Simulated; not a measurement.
Input

```yaml
crystal:
  lattice:
    - [4.5478253323, 0.0, 0.0]
    - [-2.2739126661, 3.9385322697, 0.0]
    - [0.0, 0.0, 2.7212787672]
  atoms:
    - { symbol: Ag, position: [0.0, 1.0, 0.0] }
    - { symbol: Ag, position: [0.3333333333, 0.6666666667, 0.5] }
    - { symbol: Ag, position: [0.6666666667, 0.3333333333, 0.5] }
hamiltonian:
  xc: r2scan
  pseudopotentials:
    kind: paw
    paw:
      Ag: "pseudopotentials/Ag.paw"
basis:
  ecutwfc: 500
  fft_grid_basis: typed
kpoints:
  mp_grid: { grid: [9, 9, 13], shift: [0, 0, 0] }
magnetization:
  spin_polarized: false
scf:
  occupations: { method: fermi_dirac, width: 0.1 }
  lower_state_search: "off"
output:
  stress: true
  write_density: true
  write_potential: true
  elf: true
  volumetric_format: npy
```

and its output:

```
Engine: dft, x86_64-unknown-linux-gnu
Pseudopotentials: kind: paw
Pseudopotential: Ag, paw, valence charge 19, recommended cutoff 500 eV (meta_gga) 
Functional definition: r2SCAN
  parameter k0 = 0.174
  parameter k1 = 0.065
  parameter a1 = 4.9479
  exchange = r2scan_x(k0 = k0, k1 = k1, a1 = a1)
  correlation = r2scan_c
Crystal: 3 atoms, lattice volume = 48.743 Å³
Basis set: ecut = 500 eV, 1251 PW (Γ), exchange–correlation on 144×144×80 points (64 copies of the dense FFT grid, shifted against one another)
Bands: 35, of which v1, the nominal top of the filled ones, is band 29 counted from 1 (28 counted from 0)
Symmetry: 24 space group operations
Space group: P6/mmm (ITA 191), of the structure as read, at distance tolerance 3.7e-5 Å
k-points: 84 of 1053
Non-local potential: Ag, projectors of the file, l = 0: 3, l = 1: 2, l = 2: 2, l = 3: 1
PAW form: soft (Blöchl's): semilocal exchange-correlation on the pseudo side does not see the compensation charge
PAW frozen core: Ag, regenerated for the run's functional (the file was generated under x = pbe(κ = 0.804, μ = 0.2195149727645171), c = pbe(β = 0.06672455060314922))
PAW one-centre angular grid: Ag, 590 points (default); XC on 160 Gauss nodes
Initial density: superposition of atomic densities (neutral atoms: chi_scale 0, normalization atom), corrected by the library's trained network
Initial wavefunctions: pseudopotential atomic-orbital guess
Functional: x = r2scan, c = r2scan; τ floored in thin density (d = 2e-4 eV/Å³)
SCF iter   1: F=-22811.506209 eV  HF=-22811.532315 eV  |F-HF|=2.61e-2  |Δ(HF+E_count)|=         —  Δρ=1.11e-2  dr2=5.40e-2  dr2_τ=2.40e-3  ethr=1.77e-3  ⟨swp⟩=5.4  Hψ=10333  notcnv=0  defer=30
SCF iter   2: F=-22811.524068 eV  HF=-22811.525988 eV  |F-HF|=1.92e-3  |Δ(HF+E_count)|=   6.33e-3  Δρ=5.78e-3  dr2=1.19e-2  dr2_τ=1.29e-3  ethr=9.47e-5  ⟨swp⟩=2.0  Hψ=5183  notcnv=0  defer=34
SCF iter   3: F=-22811.526151 eV  HF=-22811.526262 eV  |F-HF|=1.11e-4  |Δ(HF+E_count)|=   2.73e-4  Δρ=1.79e-3  dr2=1.38e-3  dr2_τ=6.08e-5  ethr=2.08e-5  ⟨swp⟩=2.0  Hψ=4533  notcnv=0  defer=34
SCF iter   4: F=-22811.526474 eV  HF=-22811.526420 eV  |F-HF|=5.32e-5  |Δ(HF+E_count)|=   1.59e-4  Δρ=4.38e-4  dr2=4.52e-5  dr2_τ=5.97e-6  ethr=2.43e-6  ⟨swp⟩=2.0  Hψ=4447  notcnv=0  defer=34
SCF iter   5: F=-22811.526490 eV  HF=-22811.526484 eV  |F-HF|=5.74e-6  |Δ(HF+E_count)|=   6.41e-5  Δρ=9.12e-5  dr2=3.88e-6  dr2_τ=1.92e-7  ethr=7.92e-8  ⟨swp⟩=2.0  Hψ=5035  notcnv=0  defer=34
SCF iter   6: F=-22811.526492 eV  HF=-22811.526492 eV  |F-HF|=2.14e-7  |Δ(HF+E_count)|=   7.67e-6  Δρ=2.73e-5  dr2=2.36e-7  dr2_τ=1.47e-8  ethr=6.80e-9  ⟨swp⟩=2.0  Hψ=4240  notcnv=0  defer=34
SCF iter   7: F=-22811.526492 eV  HF=-22811.526492 eV  |F-HF|=4.62e-9  |Δ(HF+E_count)|=   2.88e-7  Δρ=1.29e-5  dr2=8.73e-8  dr2_τ=4.80e-9  ethr=1.75e-10  ⟨swp⟩=10.9  Hψ=18548  notcnv=0
SCF 1 converged in 7 iterations: F = -22811.526492 eV  dr2 = 8.73e-8
SCF converged after 7 iterations
Free energy (F): -22811.526492 eV
Harris-Foulkes:  -22811.526492 eV  (|F-HF|=4.62e-9)
Internal energy: -22811.501025 eV  (E = F + TS)
E sigma→0 (E₀):  -22811.513759 eV
Entropy (-TS):   -0.025468 eV (-8.489 meV/atom)
Fermi energy:    18.518499 eV
--- Per-component energies (eV) ---
  E_band       = -707.977373
  E_kinetic    = 1588.051472
  E_local      = -6394.531707  (includes V_loc(G=0)·N_el)
  E_nonlocal   = 243.179433
  E_hartree    = 2935.698568
  E_xc         = -537.255399
  E_vxc        = -791.498027  (∫ρ·V_xc dr)
  E_paw        = -11766.905735  (= ΣΔE_a)
  E_vpaw       = -1281.483613  (= ΣTr[D̂ρ^β])
  E_aug_tail   = 0.000159  (compensation charges beyond the density's cutoff)
  E_vtau       = 56.891526  (kinetic-family band-sum trace: ∫τ·v_τ [+ j·A + Jᵃ·Aᵃ] dr)
  E_ewald      = -8878.209883
  E_core_change = -1.527932  (= ΣΔE_core)
  E_smearing   = -0.025468  (= −TS)
  E_closure    = -0.000000  (closes the sum)
  Σ components = -22811.526492   (vs F -22811.526492, Δ=0.00e0)
--- Stress (GPa, compression-positive) ---
       10.567111       0.000000       0.000000
       -0.000000      10.567111       0.000000
        0.000000       0.000000      10.105226
  P = ⅓ Tr σ = 10.4131 GPa (104.131 kbar)
--- Band table (eV; the first three rows and the last of 84) ---
  k-point 0: bands = ["-76.3717", "-76.3361", "-76.2656", "-39.0731", "-39.0731", "-38.9349", "-38.9349", "-38.8930", "-38.8546", "-38.8339", "-38.8339", "-38.8077", "10.1589", "11.3871", "12.6229", "12.8101", "12.9086", "12.9086", "13.0388", "13.0388", "13.4596", "13.4596", "14.0095", "14.0095", "14.0883", "14.0883", "15.2583", "15.2583", "23.4623", "23.4623", "23.4819", "23.4819", "24.0726", "24.3586", "31.5702"]
  k-point 1: bands = ["-76.3709", "-76.3353", "-76.2649", "-39.0721", "-39.0721", "-38.9327", "-38.9327", "-38.9030", "-38.8645", "-38.8344", "-38.8344", "-38.8182", "10.2999", "11.5036", "12.7746", "12.8388", "12.8388", "12.9206", "12.9565", "12.9565", "13.3741", "13.3741", "14.0881", "14.0881", "14.1165", "14.1165", "15.2134", "15.2134", "23.6306", "23.6306", "23.6410", "23.6410", "24.1252", "24.4070", "30.4918"]
  k-point 2: bands = ["-76.3685", "-76.3330", "-76.2627", "-39.0693", "-39.0693", "-38.9307", "-38.9262", "-38.9262", "-38.8919", "-38.8472", "-38.8360", "-38.8360", "10.6920", "11.8380", "12.6016", "12.6016", "12.7445", "12.7445", "13.2094", "13.2593", "13.2995", "13.2995", "14.0586", "14.0586", "14.3020", "14.3020", "15.1158", "15.1158", "24.0491", "24.0491", "24.1471", "24.1471", "24.2965", "24.5545", "28.3277"]
  k-point 83: bands = ["-76.3397", "-76.3397", "-76.2524", "-39.0928", "-39.0487", "-39.0487", "-38.9690", "-38.9690", "-38.9677", "-38.8627", "-38.8522", "-38.8522", "11.3895", "12.2085", "12.2868", "12.2868", "12.5883", "12.5883", "13.1016", "13.1016", "13.8219", "13.8219", "13.9796", "15.1866", "15.2741", "15.5160", "15.5160", "19.3285", "20.8143", "20.8143", "23.3388", "23.3388", "24.0045", "30.9074", "31.4207"]
```

Launched by

```sh
dft run input.yaml --threads 1 --pin off --max-ram 3584MiB --backend cpu --events-out ev --progress --plain --runs-dir out
```

On 1 thread of Intel(R) Xeon(R) Platinum 8259CL CPU @ 2.50GHz (Skylake/Cascade Lake) (shared host) this took about 30 s of wall time and 29 s of CPU time.
